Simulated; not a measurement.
A generator proposed this cell of ZrH.

```cif
data_structure
_symmetry_space_group_name_H-M 'P 1'
_symmetry_Int_Tables_number 1
_cell_length_a 2.7768
_cell_length_b 2.7768
_cell_length_c 2.7768
_cell_angle_alpha 90.000
_cell_angle_beta 90.000
_cell_angle_gamma 90.000
_cell_volume 21.41
loop_
_atom_site_label
_atom_site_type_symbol
_atom_site_fract_x
_atom_site_fract_y
_atom_site_fract_z
_atom_site_occupancy
Zr1 Zr 0.00000 0.00000 0.00000 1
H1 H 0.50000 0.50000 0.50000 1
```

The calculation used DFT PBE, scalar-relativistic, plane waves, PAW. Cutoff 420 eV; k points 6×6×6 on the computed 2-atom cell (Γ-centred); Gaussian smearing, width 0.10 eV; no spin polarisation.

Energies over the elements count from the elements' standard structures at the same level (H₂ as a molecule), with no fitted energy shifts.

Question: Estimate its pressure, forces and energy as it stands.

Answer: The pressure is 22.8 GPa (it wants to expand), the largest force is 0.00 eV/Å (symmetry fixes the atoms), and the energy is +0.40 eV/atom against the elements. The shortest distance is 2.40 Å.

Question: How much does it gain on relaxing, and where does it end?

Answer: Relaxing gains about 0.16 eV/atom (the start's value is from the coarse mesh, so the gain is rough) in 10 ionic steps and ends at +0.24 eV/atom on the finer mesh. The symmetry stays Pm-3m (No. 221). The end has the caesium chloride type. The volume per atom grows by 16.2 %, from 10.7 to 12.4 Å³. The shortest distance goes from 2.40 Å (Zr–H) to 2.53 Å (Zr–H). Conventional cell: a = 2.919 Å. Zr has 8 H at 2.53 Å and 6 Zr at 2.92 Å; H is surrounded by 8 Zr at 2.53 Å and 6 H at 2.92 Å.

The last run used an 18×18×18 mesh for its 2-atom cell and Gaussian smearing of 0.10 eV. The cell is a metal run without spin; a magnetic state may lie lower. With hydrogen, zero-point motion can shift formation energies by some tens of meV/atom. The relaxation can't lower the symmetry of the start. Symmetry constrained the relaxation, so the result can be a saddle point. Another cell of ZrH relaxed alike, in Pm-3m, lies 0.36 eV/atom lower, so this cell isn't the stable form at this level.

Wall-clock times, where recorded: PBE single point (2 atoms), 0.31 s; PBE cell relaxation (3 runs, 2 to 6 atoms), 1.1 to 6.3 s each. They ran on one thread of AMD EPYC 9R45 (Zen 5). Launch command: `dft run input.yaml --threads 1 --pin off --max-ram 2048MiB --backend cpu --events-out ev --progress --plain --runs-dir out`. The times give a sense of scale, and aren't a controlled comparison. The hosts were shared with other jobs. The program was a development build.
